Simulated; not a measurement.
Level of theory: DFT PBE, scalar-relativistic, plane waves, PAW. Several structures of SiPbS₃ were relaxed, and the powder pattern of one of them was computed from 10° to 70° in 2θ (λ = 1.5406 Å; lines under 1 % are left out).

Cu Kα1 powder pattern (kinematic, no thermal factors).
2θ (°) (relative intensity): 15.50 (100), 19.13 (19), 19.37 (8), 24.53 (23), 29.15 (4), 29.62 (17), 31.29 (23), 31.44 (30), 35.64 (13), 38.45 (21), 38.83 (15), 39.32 (3), 40.16 (8), 43.18 (5), 43.74 (5), 46.47 (9), 46.90 (7), 47.73 (10), 48.57 (3), 50.28 (9), 50.79 (9), 52.94 (8), 54.28 (3), 54.38 (3), 55.15 (3), 55.43 (4), 59.45 (5), 59.81 (3), 60.43 (3), 60.62 (1), 61.23 (3), 61.50 (2), 63.15 (5), 65.03 (5), 65.29 (3), 65.63 (4), 66.22 (2), 66.40 (3), 67.24 (4), 68.39 (3), 68.81 (1)

**Question.** Which structure gives it?
A. Space group R-3c (No. 167), trigonal, a = 6.712 Å, c = 15.443 Å. Si is surrounded by 6 S at 2.37 Å; around Pb lie 3 S at 2.88 Å and 6 S at 3.26 Å; S is surrounded by 2 Si at 2.37 Å, 1 Pb at 2.88 Å, 2 Pb at 3.26 Å and 4 S at 3.26 Å.
B. Space group P4mm (No. 99), tetragonal, a = 4.668 Å, c = 6.116 Å. Si is surrounded by 4 S at 2.56 Å; Pb is surrounded by 1 S at 2.46 Å and 4 S at 2.70 Å; around S on a site of symmetry 4mm lie 1 Pb at 2.46 Å and 4 S at 3.27 Å; 1 more site not described.
C. Space group R3m (No. 160), trigonal, a = 7.252 Å, c = 13.736 Å. Si is surrounded by 3 S at 2.05 Å and 1 Pb at 3.19 Å; around Pb lie 3 S at 2.79 Å, 1 Si at 3.19 Å and 3 S at 3.47 Å; S has 1 Si at 2.05 Å, 1 Pb at 2.79 Å and 1 Pb at 3.47 Å.
D. Space group Pm (No. 6), monoclinic, a = 5.920 Å, b = 3.678 Å, c = 6.322 Å, β = 96.6°. Si has 2 S at 2.08 Å and 2 S at 2.29 Å; Pb is surrounded by 5 S at 2.89–2.97 Å; S on its first site is surrounded by 1 Si at 2.08 Å and 2 Pb at 2.91 Å; 2 more sites not described.

**Answer.** C. Its strongest line, at 2θ = 15.50°, has d = λ/(2 sin θ) = 5.712 Å and is the (1 0 1) reflection of the conventional R3m cell with a = 7.252 Å, c = 13.736 Å. The others have their strongest lines at 19.1° (A); 24.0° (B); 14.1° (D).

The cells needn't be stable.
